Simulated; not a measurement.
# ThSb3 (AuCu3-type structure)

The computed numbers are results of PBE, scalar-relativistic (no spin polarisation) in a plane-wave PAW code at 420 eV, Γ-centred 8×8×8 mesh, 0.05 eV Gaussian smearing; PAW files: the program's generated set soft_2.

```cif
data_structure
_symmetry_space_group_name_H-M 'P 1'
_symmetry_Int_Tables_number 1
_cell_length_a 4.7878
_cell_length_b 4.7878
_cell_length_c 4.7878
_cell_angle_alpha 90.000
_cell_angle_beta 90.000
_cell_angle_gamma 90.000
_cell_volume 109.75
loop_
_atom_site_label
_atom_site_type_symbol
_atom_site_fract_x
_atom_site_fract_y
_atom_site_fract_z
_atom_site_occupancy
Th1 Th 0.00000 0.00000 0.00000 1
Sb1 Sb 0.00000 0.50000 0.50000 1
Sb2 Sb 0.50000 0.50000 0.00000 1
Sb3 Sb 0.50000 0.00000 0.50000 1
```

The start was a prototype's sites filled with these elements, not a measured cell.

The geometry was relaxed with PBE and stays fixed; the gap of the first row includes a band path, the others are on their meshes. A negative pressure means that the level wants a smaller cell.

| level | k-mesh | gap (eV) | P (GPa) | f electrons (Löwdin) | rough cost (core-min) |
| --- | --- | --- | --- | --- | --- |
| PBE | 8×8×8 | metal | 0.0 | 0.82 | – |

(1) And under HSE06 (4×4×4): gap, pressure?

(2) Give the gap and the pressure for LDA (8×8×8).

(3) Give the gap and the pressure for PBEsol (8×8×8).

(4) And under r²SCAN (8×8×8, 500 eV): gap, pressure?

(5) And under PBE with spin–orbit coupling (8×8×8): gap, pressure?

Answers:

(1) Gap zero (metallic), pressure -1.3 GPa; cost of the order of 3 core-minutes.

(2) Gap zero (metallic), pressure -4.7 GPa; cost roughly 18 core-seconds.

(3) Gap zero (metallic), pressure -3.3 GPa; cost about 18 core-seconds.

(4) Gap zero (metallic), pressure -0.4 GPa; cost about 40 core-seconds.

(5) Gap zero (metallic), pressure 0.0 GPa; cost of the order of 120 core-seconds.

**Reading the ladder.**

To first order a pressure P at this geometry moves the equilibrium volume by ΔV/V ≈ P/B0, with B0 = 71 GPa from PBE's equation of state: r²SCAN −0.37/70.7 = −0.5 %, about 27.3 Å³/atom; PBEsol −3.31/70.7 = −4.7 %, about 26.2 Å³/atom; LDA −4.71/70.7 = −6.7 %, about 25.6 Å³/atom; HSE06 −1.32/70.7 = −1.9 %, about 26.9 Å³/atom (from 27.44). These are estimates, not relaxations, and those over 6 % overshoot where the cell shrinks, since it stiffens.

The pressures rise from LDA over PBEsol to PBE. The gradient terms favour an uneven density and so weaken the binding; PBEsol's are smaller than PBE's, and LDA has none.

The cell is a metal with an odd number of electrons, and spin polarisation wasn't tried.

The hybrid's mesh is coarser. The hybrid's pressure is less tightly converged. Pressures are a third of the stress tensor's trace; costs are rough, on shared cores.
